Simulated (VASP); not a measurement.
# AlAs in VASP: one cell, several levels of theory, part 2 of 2

VASP 6.6.1, plane waves, PAW. The steps go on from the part before.

## (3) r2SCAN

INCAR

```
ENCUT = 520.000000
SIGMA = 0.010000
EDIFF = 1.00e-07
ALGO = Normal
METAGGA = R2SCAN
PREC = Accurate
IBRION = -1
ISIF = 2
ISMEAR = 0
NBANDS = 11
NELM = 120
NSW = 0
LASPH = .TRUE.
LCHARG = .FALSE.
LWAVE = .FALSE.
LREAL = .FALSE.
```

KPOINTS

```
KPOINTS created by Atomic Simulation Environment
0
Gamma
8 8 8
0 0 0
```

KPOINTS_OPT

```
special points
6
Reciprocal
0.0000000000 0.0000000000 0.0000000000 1
-0.5000000000 -0.5000000000 0.0000000000 1
-0.3750000000 -0.3750000000 0.2500000000 1
-0.3750000000 0.0000000000 0.3750000000 1
0.0000000000 0.0000000000 0.5000000000 1
-0.5000000000 -0.2500000000 0.2500000000 1
```

POSCAR

```
Al As
 1.0000000000000000
    -0.0141946232000000    2.8389246377999999    2.8389246377999999
     2.8389246377999999   -0.0141946232000000    2.8389246377999999
     2.8247300146000001    2.8247300146000001    0.0000000000000000
 Al  As
   1   1
Cartesian
  0.0000000000000000  0.0000000000000000 -0.0040259828692678
  1.4123650073000003  1.4123650073000000  1.4234883017692672
```

Started as:

```console
> mpirun -np 1 vasp_std
```

Printed to the terminal (iteration lines stand in OSZICAR):

```text
POSCAR found type information on POSCAR AlAs
 POSCAR found :  2 types and       2 ions
 -----------------------------------------------------------------------------
|                                                                             |
|                                                                             |
|     You enforced a specific xc type in the INCAR file but a different       |
|     I HOPE YOU KNOW WHAT YOU ARE DOING!                                     |
|                                                                             |
 -----------------------------------------------------------------------------

 LDA part: xc-table for (None), standard interpolation
 POSCAR, INCAR and KPOINTS ok, starting setup
 FFT: planning ... GRIDC
 FFT: planning ... GRID_SOFT
 FFT: planning ... GRID
 WAVECAR not read
 entering main loop
 Start KPOINTS_OPT (optional k-point list driver)
k-point batch [1-6\6]
```

OSZICAR:

```text
N       E                     dE             d eps       ncg     rms          rms(c)
DAV:   1     0.500894444876E+00    0.50089E+00   -0.30556E+03  2098   0.562E+02
DAV:   2    -0.229138347000E+02   -0.23415E+02   -0.22439E+02  2648   0.907E+01
DAV:   3    -0.239313036250E+02   -0.10175E+01   -0.10158E+01  2614   0.189E+01
DAV:   4    -0.239393941005E+02   -0.80905E-02   -0.80899E-02  2442   0.201E+00
DAV:   5    -0.239395620330E+02   -0.16793E-03   -0.16793E-03  2570   0.280E-01    0.434E+00
DAV:   6    -0.226850916271E+02    0.12545E+01   -0.63517E-01  2306   0.353E+00    0.251E+00
DAV:   7    -0.226884270749E+02   -0.33354E-02   -0.18158E-01  2312   0.197E+00    0.104E+00
DAV:   8    -0.226946398906E+02   -0.62128E-02   -0.11731E-02  2611   0.677E-01    0.188E-01
DAV:   9    -0.226945110722E+02    0.12882E-03   -0.13121E-03  2427   0.159E-01    0.129E-01
DAV:  10    -0.226945533622E+02   -0.42290E-04   -0.12754E-04  2462   0.859E-02    0.404E-02
DAV:  11    -0.226945501573E+02    0.32049E-05   -0.93375E-06  2367   0.148E-02    0.202E-02
DAV:  12    -0.226945511912E+02   -0.10339E-05   -0.45427E-06  2390   0.887E-03    0.398E-03
DAV:  13    -0.226945514112E+02   -0.21994E-06   -0.66440E-07  2308   0.345E-03    0.637E-04
DAV:  14    -0.226945513380E+02    0.73155E-07   -0.22582E-08  1303   0.957E-04
   1 F= -.22694551E+02 E0= -.22694551E+02  d E =-.117591E-32
       N       E                     dE             ncg
DAV:   1     0.151251895247E+04   -0.14881E+04      132
DAV:   2     0.137293234059E+04   -0.13959E+03      172
DAV:   3     0.136785223149E+04   -0.50801E+01      184
DAV:   4     0.136781973445E+04   -0.32497E-01      159
DAV:   5     0.136781899239E+04   -0.74206E-03      183
DAV:   6     0.136781897476E+04   -0.17630E-04      156
DAV:   7     0.136781897412E+04   -0.64501E-06      161
DAV:   8     0.136781897409E+04   -0.24128E-07      121
```

Parts of OUTCAR:

```text
k-points           NKPTS =     95   k-points in BZ     NKDIM =     95   number of bands    NBANDS=     11

   NELECT =       8.0000    total number of electrons

   dimension x,y,z NGX =    30 NGY =   30 NGZ =   30
   dimension x,y,z NGXF=    60 NGYF=   60 NGZF=   60

  energy-cutoff  :      520.00
  volume of cell :       45.76
      direct lattice vectors                 reciprocal lattice vectors
    -0.014194623  2.838924638  2.838924638    -0.175246793  0.175246793  0.176123027
     2.838924638 -0.014194623  2.838924638     0.175246793 -0.175246793  0.176123027
     2.824730015  2.824730015  0.000000000     0.177008067  0.177008067 -0.176123027

 k-points in reciprocal lattice and weights: KPOINTS created by Atomic Simulation Env
   0.00000000  0.00000000  0.00000000       0.002
   0.12500000 -0.00000000  0.00000000       0.008
   0.25000000 -0.00000000  0.00000000       0.008
   0.37500000 -0.00000000  0.00000000       0.008
   0.50000000 -0.00000000  0.00000000       0.004
   0.12500000  0.12500000  0.00000000       0.004
   0.25000000  0.12500000  0.00000000       0.008
   0.37500000  0.12500000  0.00000000       0.008
[... 87 more k-points ...]

 E-fermi :   3.7122

 k-point     1 :       0.0000    0.0000    0.0000
  band No.  band energies     occupation
      1      -8.6789      2.00000
      2       3.5474      2.00000
      3       3.5885      2.00000
      4       3.6320      2.00000
      5       6.2152      0.00000
      6       8.2256      0.00000
      7       8.2877      0.00000
      8       8.3415      0.00000
      9      13.0922      0.00000
     10      13.0937      0.00000
     11      13.2809      0.00000

 k-point     2 :       0.1250   -0.0000    0.0000
  band No.  band energies     occupation
      1      -8.5219      2.00000
      2       2.1736      2.00000
      3       3.4171      2.00000
      4       3.4696      2.00000
      5       6.9249      0.00000
      6       8.5536      0.00000
      7       8.6272      0.00000
      8       8.6930      0.00000
      9      12.5057      0.00000
     10      12.5333      0.00000
     11      13.9883      0.00000

 k-point     3 :       0.2500   -0.0000    0.0000
  band No.  band energies     occupation
      1      -8.0870      2.00000
      2       0.1679      2.00000
      3       3.1015      2.00000
      4       3.1449      2.00000
      5       6.7256      0.00000
      6       8.9163      0.00000
      7       8.9703      0.00000
      8      10.5730      0.00000
      9      12.4002      0.00000
     10      12.4767      0.00000
     11      13.7554      0.00000

 k-point     4 :       0.3750   -0.0000    0.0000
  band No.  band energies     occupation
      1      -7.5269      2.00000
      2      -1.4262      2.00000
      3       2.8465      2.00000
      4       2.8821      2.00000
      5       6.3783      0.00000
      6       8.8104      0.00000
      7       8.8509      0.00000
      8      11.9309      0.00000
      9      13.7245      0.00000
     10      13.8519      0.00000
     11      14.0996      0.00000

 k-point     5 :       0.5000   -0.0000    0.0000
  band No.  band energies     occupation
      1      -7.2295      2.00000
      2      -2.0785      2.00000
      3       2.7533      2.00000
      4       2.7859      2.00000
      5       6.2479      0.00000
      6       8.6929      0.00000
      7       8.7323      0.00000
      8      11.9975      0.00000
      9      15.5350      0.00000
     10      15.8444      0.00000
     11      15.9508      0.00000

 k-point     6 :       0.1250    0.1250    0.0000
  band No.  band energies     occupation
      1      -8.4672      2.00000
      2       2.2678      2.00000
      3       3.0395      2.00000
      4       3.1357      2.00000
      5       7.5225      0.00000
      6       7.6950      0.00000
      7       9.0703      0.00000
      8       9.1636      0.00000
      9      11.4818      0.00000
     10      13.3834      0.00000
     11      14.3812      0.00000

 k-point     7 :       0.2500    0.1250    0.0000
  band No.  band energies     occupation
      1      -8.1207      2.00000
      2       0.6992      2.00000
      3       2.7352      2.00000
      4       2.7442      2.00000
      5       7.4139      0.00000
      6       8.1390      0.00000
      7       9.6800      0.00000
      8       9.7875      0.00000
      9      11.7082      0.00000
     10      13.4934      0.00000
     11      15.0404      0.00000

 k-point     8 :       0.3750    0.1250    0.0000
  band No.  band energies     occupation
      1      -7.5870      2.00000
      2      -0.9326      2.00000
      3       2.2820      2.00000
      4       2.5126      2.00000
      5       7.1418      0.00000
      6       8.5672      0.00000
      7       9.7368      0.00000
      8      10.2251      0.00000
      9      13.4221      0.00000
     10      14.5998      0.00000
     11      14.8332      0.00000

 k-point     9 :       0.5000    0.1250    0.0000
  band No.  band energies     occupation
      1      -7.1640      2.00000
      2      -1.8900      2.00000
      3       1.8981      2.00000
      4       2.5174      2.00000
      5       7.0131      0.00000
      6       8.5056      0.00000
      7       9.3906      0.00000
      8      11.8937      0.00000
      9      13.7223      0.00000
     10      15.7750      0.00000
     11      16.0702      0.00000

 k-point    10 :      -0.3750    0.1250    0.0000
  band No.  band energies     occupation
      1      -7.2711      2.00000
      2      -1.6657      2.00000
      3       1.7454      2.00000
      4       2.7497      2.00000
      5       7.1319      0.00000
      6       8.6602      0.00000
      7       9.2022      0.00000
      8      12.1683      0.00000
      9      13.3715      0.00000
     10      14.1867      0.00000
     11      15.7230      0.00000

 k-point    11 :      -0.2500    0.1250    0.0000
  band No.  band energies     occupation
      1      -7.7838      2.00000
      2      -0.4200      2.00000
      3       1.9084      2.00000
      4       3.1267      2.00000
      5       7.4503      0.00000
      6       8.9639      0.00000
      7       9.1129      0.00000
      8      10.6046      0.00000
      9      11.7731      0.00000
     10      14.0658      0.00000
     11      15.1600      0.00000

 k-point    12 :      -0.1250    0.1250    0.0000
  band No.  band energies     occupation
      1      -8.2723      2.00000
      2       1.1436      2.00000
      3       2.5164      2.00000
      4       3.4581      2.00000
      5       7.6109      0.00000
      6       8.4917      0.00000
      7       8.7474      0.00000
      8       9.7455      0.00000
      9      11.6177      0.00000
     10      12.8615      0.00000
     11      15.0098      0.00000

 k-point    13 :       0.2500    0.2500    0.0000
  band No.  band energies     occupation
      1      -7.8748      2.00000
      2       0.3859      2.00000
      3       2.1703      2.00000
      4       2.2801      2.00000
      5       6.5701      0.00000
      6       7.8098      0.00000
      7      10.9106      0.00000
      8      10.9600      0.00000
      9      11.6467      0.00000
     10      14.2513      0.00000
     11      16.7104      0.00000

 k-point    14 :       0.3750    0.2500    0.0000
  band No.  band energies     occupation
      1      -7.4221      2.00000
      2      -0.6861      2.00000
      3       1.5792      2.00000
      4       2.0008      2.00000
      5       6.5348      0.00000
      6       7.7320      0.00000
      7      10.7803      0.00000
      8      11.4144      0.00000
      9      13.9292      0.00000
     10      15.2611      0.00000
     11      16.7767      0.00000

 k-point    15 :       0.5000    0.2500    0.0000
  band No.  band energies     occupation
      1      -6.9824      2.00000
      2      -1.5375      2.00000
      3       0.8304      2.00000
      4       1.9949      2.00000
      5       6.6121      0.00000
      6       9.1178      0.00000
      7      10.5222      0.00000
      8      11.0594      0.00000
      9      14.6809      0.00000
     10      15.7754      0.00000
     11      17.3405      0.00000

 k-point    16 :      -0.3750    0.2500    0.0000
  band No.  band energies     occupation
      1      -6.9261      2.00000
      2      -1.6099      2.00000
      3       0.4085      2.00000
      4       2.2612      2.00000
      5       6.9192      0.00000
      6      10.0076      0.00000
      7      10.6201      0.00000
      8      11.5780      0.00000
      9      12.8516      0.00000
     10      13.2983      0.00000
     11      17.0199      0.00000

[... the tables of k-points 17 to 95 left out ...]

  Total       -0.0097628     -0.0097628     -0.0112822      0.1672991      0.0000000      0.0000000
  in kB       -0.3418250     -0.3418250     -0.3950247      5.8576498      0.0000000      0.0000000
  external PRESSURE =      -0.3595582 kB  Pullay stress =       0.0000000 kB

 POSITION                                       TOTAL-FORCE (eV/Angst)
 -----------------------------------------------------------------------------------
      2.82473      2.82473      5.67382         0.000000      0.000000     -0.000120
      1.41237      1.41237      1.42349         0.000000      0.000000      0.000120
 -----------------------------------------------------------------------------------
    total drift:                               -0.000002     -0.000002      0.000353

  FREE ENERGIE OF THE ION-ELECTRON SYSTEM (eV)
  ---------------------------------------------------
  free  energy   TOTEN  =       -22.6945513380 eV

  energy  without entropy=      -22.6945513380  energy(sigma->0) =      -22.69455134
```

Hardware: 1 MPI rank of Intel Xeon Platinum 8488C, shared host.

The levels at the points of KPOINTS_OPT are read from vasprun.xml.

Band energies at the special points (eV, zero at the top of v, the last band that the electrons fill by count):

```csv
point,v−1,v,c,c+1
Γ,-0.04,0.00,2.58,4.59
X,-2.32,-2.20,1.76,2.65
U,-3.49,-1.94,2.52,5.49
K,-3.50,-1.88,2.59,5.37
L,-0.93,-0.90,2.52,5.01
W,-3.27,-2.89,4.67,6.06
```

Gap with r2SCAN: 1.76 eV, valence top at Γ, conduction bottom at X. Least direct gap: 2.58 eV. The pressure is -0.04 GPa; the forces vanish within 0.01 eV/Å.

## (4) Summary

The summary covers parts 1 to 2.

```
 level  gap (eV)  pressure (GPa)  unnamed: gap (eV)  unnamed: pressure (GPa)
   PBE      1.40            2.07              1.41                    1.90
r2SCAN      1.76           -0.04              1.77                    0.00
```

What this shows: The gap spans 1.40 eV (PBE) to 1.76 eV (r2SCAN). The pressure is highest with PBE (2.1 GPa) and lowest with r2SCAN (0.0 GPa), which orders the cells that they would relax to. The two programs agree on the gap within 0.02 eV, far less than the spread between functionals. The two codes have different PAW datasets and cutoffs. VASP's cell holds 8 valence electrons and the unnamed code's 18.

Wall times with 2 atoms in the input: PBE single point, 46 s; r2SCAN single point, 2.5 min. They ran on one MPI rank of Intel Xeon Platinum 8488C. The times give a sense of scale, and aren't a controlled comparison. The machines were shared with other jobs.
